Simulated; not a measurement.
## MgO2: rattling a relaxed structure

The structure comes from a proposed guess, relaxed at this level; another structure or a mixture of phases may lie lower.

Theory: DFT PBE, scalar-relativistic, plane waves, PAW. Settings: cutoff 420 eV, Γ-centred mesh 6×6×6 on the computed 12-atom cell, Gaussian smearing of 0.02 eV; no spin polarisation.

The cell below (12 atoms, space group Pa-3 (No. 205)) is relaxed within its symmetry.

```
CELL_PARAMETERS angstrom
4.89563 0.00000 0.00000
0.00000 4.89563 0.00000
0.00000 0.00000 4.89563
ATOMIC_POSITIONS crystal
Mg 0.00000 0.00000 0.00000
Mg 0.00000 0.50000 0.50000
Mg 0.50000 0.00000 0.50000
Mg 0.50000 0.50000 0.00000
O 0.08850 0.58850 0.91150
O 0.91150 0.41150 0.08850
O 0.58850 0.91150 0.08850
O 0.41150 0.08850 0.91150
O 0.91150 0.08850 0.58850
O 0.08850 0.91150 0.41150
O 0.58850 0.58850 0.58850
O 0.41150 0.41150 0.41150
```

For the test it was strained at random (σ = 1.5 % a component), the atoms were moved at random (σ = 0.05 Å), and all was relaxed again on a coarse 4×4×4 mesh (in the run’s order of axes) with 0.10 eV smearing, with no symmetry imposed.

**Question.** What happens?

**Answer.** It returns, within 1 meV/atom of the unmoved cell on that mesh and with the same symmetry when read at 0.1 Å. So it is stable against the distortions that fit this cell and that this random move excites. Modes that don't fit the cell aren't tested.

Wall time of the runs with 12 atoms in the input, where recorded: PBE single point, 3.1 s; PBE cell relaxation (2 runs), 34 s to 1.9 min each. They ran on one thread of Intel Xeon at 2.7 GHz. Launch command: `dft run input.yaml --threads 1 --pin off --max-ram 2560MiB --backend cpu --events-out ev --progress --plain --runs-dir out`. Each time covers all that its run computed. The hosts were shared, so the times are rough. The program was a development build.
